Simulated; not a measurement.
Put SiP7 in Pm-3m (No. 221): Si on 1a; P on 3d, 3c and 1b. This trial cell of SiP7 was written down by chemical analogy.

Theory: DFT PBE, scalar-relativistic, plane waves, PAW. Cutoff 420 eV, Γ-centred mesh, Gaussian smearing, no spin polarisation.

Energies over the elements count from the elements' standard structures at the same level, with no fitted energy shifts. The references include black phosphorus.

Task: Give the relaxed lattice parameters and positions.

Result:

Space group Pm-3m (No. 221). a = 4.914 Å, b = 4.914 Å, c = 4.914 Å, α = 90.00°, β = 90.00°, γ = 90.00°
| atom | site | symmetry | x | y | z |
| --- | --- | --- | --- | --- | --- |
| Si | 1a | m-3m | 0.0000 | 0.0000 | 0.0000 |
| P | 3d | 4/mm.m | 0.5000 | 0.0000 | 0.0000 |
| P | 3c | 4/mm.m | 0.0000 | 0.5000 | 0.5000 |
| P | 1b | m-3m | 0.5000 | 0.5000 | 0.5000 |

Si has 6 P at 2.46 Å; around P on a site of symmetry 4/mmm lie 2 Si at 2.46 Å and 4 P at 2.46 Å; P on a second site of symmetry 4/mmm has 6 P at 2.46 Å; P on a site of symmetry m-3m has 6 P at 2.46 Å.

Task: Where does its energy lie, and is it a metal?

Result: The energy over the elements is +0.08 eV/atom. The gap on the 6×6×6 mesh of the 8-atom cell is 0 eV (a metal). A positive value: parting into the elements would lower its energy.

The last run used Gaussian smearing of 0.10 eV. An odd number of electrons in the primitive cell allows no gap without spin; a larger cell or a magnetic state could open one. The cell is a metal run without spin; a magnetic state may lie lower. The reference form of P is held partly by dispersion forces, which this level lacks. Symmetry constrained the relaxation, so the result can be a saddle point. Another cell of the same search, in R3m, lies 57 meV/atom lower, so this cell isn't the stable form at this level.

Time and hardware: 3 of the runs behind this (PBE cell relaxation; inputs of 8 atoms) took 11 to 84 s of wall time each, on one thread of Intel Xeon at 2.7 GHz. Launch command: `dft run input.yaml --threads 1 --pin off --max-ram 2560MiB --backend cpu --events-out ev --progress --plain --runs-dir out`. The hosts were shared, so the times are rough. The program was a development build.
